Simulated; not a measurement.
**LuAl2Ge2: input and output**

Input file of the program:

```yaml
crystal:
  lattice:
    - [4.07967632, 0.00016902, 0.00045138]
    - [-2.03969151, 3.53335575, 0.00017797]
    - [0.00071683, 0.00074069, 6.48774766]
  atoms:
    - { symbol: Al, position: [0.314792, 0.694336, 0.612879] }
    - { symbol: Al, position: [0.684163, 0.318618, 0.362859] }
    - { symbol: Lu, position: [0.956449, 0.982844, 0.005738] }
    - { symbol: Ge, position: [0.288496, 0.672107, 0.237462] }
    - { symbol: Ge, position: [0.679512, 0.32928, 0.748801] }
kpoints:
  mp_grid: { grid: [5, 5, 3], shift: [0.0, 0.0, 0.5] }
magnetization:
  spin_polarized: false
scf:
  occupations: { method: fermi_dirac }
  lower_state_search: "off"
  max_iter: 200
hamiltonian:
  pseudopotentials: { kind: paw }
  xc: r2scan
basis:
  ecutwfc: 500
  fft_grid_basis: typed
output:
  forces: true
  stress: true
  eigenvalues: true
  populations: true
  elf: true
  write_potential: true
  volumetric_format: npy
  dos:
    e_range: [-12, 8]
    de: 0.05
    projected: { site_lists: { Al: [Al], Ge: [Ge], Lu: [Lu] } }
checkpoint:
  read: saved_state
```

The run starts from an earlier solution of this cell. 

Excerpt of what it printed:

```
Lu: projections on atomic orbitals take those of the free atom [Kr 4d10] 4f14 5s2 5p6 5d1 6s2, of charge +0.00 (hamiltonian.pseudopotentials.projection_atoms); the dataset's partial waves leave at most 5.1e-5 of an orbital's norm unspanned inside its sphere
Pseudopotentials: kind: paw
Pseudopotential: Al, paw, valence charge 3, recommended cutoff 500 eV (meta_gga), Al.paw
Pseudopotential: Lu, paw, valence charge 25, recommended cutoff 500 eV (meta_gga), Lu.paw
Pseudopotential: Ge, paw, valence charge 14, recommended cutoff 500 eV (meta_gga), Ge.paw
Functional definition: r2SCAN
  exchange = r2scan_x(k0 = k0, k1 = k1, a1 = a1)
  correlation = r2scan_c
Crystal: 5 atoms, lattice volume = 93.523 Å³
Basis set: ecut = 500 eV, 2333 PW (Γ), exchange–correlation on 120×120×192 points (64 copies of the dense FFT grid, shifted against one another)
Bands: 36, of which v1, the nominal top of the filled ones, is band 30 counted from 1 (29 counted from 0)
Symmetry: 1 space group operations
Space group: P1 (ITA 1), of the structure as read, at distance tolerance 4.5e-5 Å
k-points: 38 of 75 (time reversal used)
Initial density: read from a saved state, or passed on in memory by an earlier SCF of this step, an earlier step, the calling program or the single point that the run made first
Functional: x = r2scan, c = r2scan; τ floored in thin density (d = 2e-4 eV/Å³)
Free energy (F): -24431.6883 eV
Harris-Foulkes:  -24431.6883 eV  (|F-HF|=8.21e-9)
Internal energy: -24431.6389 eV  (E = F + TS)
E sigma→0 (E₀):  -24431.6636 eV
Entropy (-TS):   -0.0494 eV (-9.886 meV/atom)
Fermi energy:    12.2045 eV
--- Per-component energies (eV) ---
  E_band       = -257.8420
  E_kinetic    = 698.4490
  E_local      = -13079.1483  (includes V_loc(G=0)·N_el)
  E_nonlocal   = 1429.7335
  E_hartree    = 5729.9481
  E_xc         = -431.7884
  E_vxc        = -497.9161  (∫ρ·V_xc dr)
  E_paw        = -12397.7457  (= ΣΔE_a)
  E_vpaw       = -295.1870  (= ΣTr[D̂ρ^β])
  E_aug_tail   = 0.0000  (compensation charges beyond the density's cutoff)
  E_vtau       = 26.3192  (kinetic-family band-sum trace: ∫τ·v_τ [+ j·A + Jᵃ·Aᵃ] dr)
  E_ewald      = -6379.4729
  E_core_change = -1.6142  (= ΣΔE_core)
  E_smearing   = -0.0494  (= −TS)
--- Forces (eV/Å), atoms counted from 1 ---
  atom   1  Al     1.0207    -0.6377     1.0569
  atom   2  Al    -1.8525    -0.0024    -0.0872
  atom   3  Lu     0.3105     0.3065    -0.6233
  atom   4  Ge     2.0034    -0.1375    -0.2458
  atom   5  Ge    -1.4820     0.4711    -0.1005
--- Stress (GPa, compression-positive) ---
        8.6316       3.8866      -1.2709
        3.8866      10.4194      -0.6989
       -1.2709      -0.6989       7.5297
  P = ⅓ Tr σ = 8.8603 GPa (88.603 kbar)
--- Löwdin populations: 5 sites ---
  site symbol       q [e]
     0     Al      2.6165
     1     Al      2.6277
     2     Lu     24.6382
     3     Ge     14.4640
     4     Ge     14.4900
  spilling = 0.0028 (of n_electrons = 59.0000)
```

Origin: a known structure type with other elements, at an estimated volume, so it need not be a known compound. Caveats: the k mesh is coarse if the cell is a metal; atoms or cell far from equilibrium.

Timing: the run behind this (5 atoms in its input) needed 55 s (wall time) on one thread (processor not recorded). The program was a development build.
